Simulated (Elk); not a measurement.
**Turning relativity up and down in K (bcc type)**

```yaml
crystal:
  lattice:
    - [-2.52417, 2.52417, 2.52417]
    - [2.52417, -2.52417, 2.52417]
    - [2.52417, 2.52417, -2.52417]
  atoms:
    - { symbol: K, position: [0.00000, 0.00000, 0.00000] }
```

The cell is held at a set volume and isn't relaxed, so it needn't be at zero pressure.

Computed with Elk 11.2.3 (with local patches); functional LDA, scalar-relativistic. Settings: a Γ-centred 11×11×11 k mesh, Fermi–Dirac smearing of 0.082 eV, R·Kmax = 7.5, lmax = 8, sphere radii K 2.60 bohr, no spin polarisation. Methods: all-electron APW+lo with Dirac cores.

Elk's basis wasn't converged run by run.

The speed of light is multiplied by the factor in the first column at a fixed cell: 100 is the non-relativistic limit, and factors under 1 make relativity stronger than in nature. Core levels are depths below the Fermi level (valence top where gapped); d and s states are counted within 12 eV under the Fermi level.

```json
{"c/c0": "0.75", "N(EF), interpolated DOS (states/eV/atom)": "0.79", "K 2s (eV)": "351.1", "K 2p splitting (eV)": "5.17", "filled s in the sphere (e)": "0.07", "sphere electrons − Z, K": "?"}
{"c/c0": "1", "N(EF), interpolated DOS (states/eV/atom)": "0.79", "K 2s (eV)": "348.8", "K 2p splitting (eV)": "2.88", "filled s in the sphere (e)": "0.07", "sphere electrons − Z, K": "?"}
{"c/c0": "1.5", "N(EF), interpolated DOS (states/eV/atom)": "0.79", "K 2s (eV)": "347.2", "K 2p splitting (eV)": "1.27", "filled s in the sphere (e)": "0.07", "sphere electrons − Z, K": "-1.241"}
{"c/c0": "5", "N(EF), interpolated DOS (states/eV/atom)": "0.80", "K 2s (eV)": "346.0", "K 2p splitting (eV)": "0.11", "filled s in the sphere (e)": "0.07", "sphere electrons − Z, K": "-1.241"}
{"c/c0": "100", "N(EF), interpolated DOS (states/eV/atom)": "0.80", "K 2s (eV)": "345.9", "K 2p splitting (eV)": "0.00", "filled s in the sphere (e)": "0.07", "sphere electrons − Z, K": "-1.241"}
```

(1) What belongs in the row "0.75", column "sphere electrons − Z, K"?

(2) Fill in "sphere electrons − Z, K" for the row "1".

## Answers

(1) -1.238.

(2) -1.239.

Time and hardware: 5 timed runs behind this needed 11 to 12 s of wall time each (median 11 s), on one thread of Arm Neoverse V1. Launch command: `OMP_NUM_THREADS=1 elk`. The hosts were shared, so the times are rough.
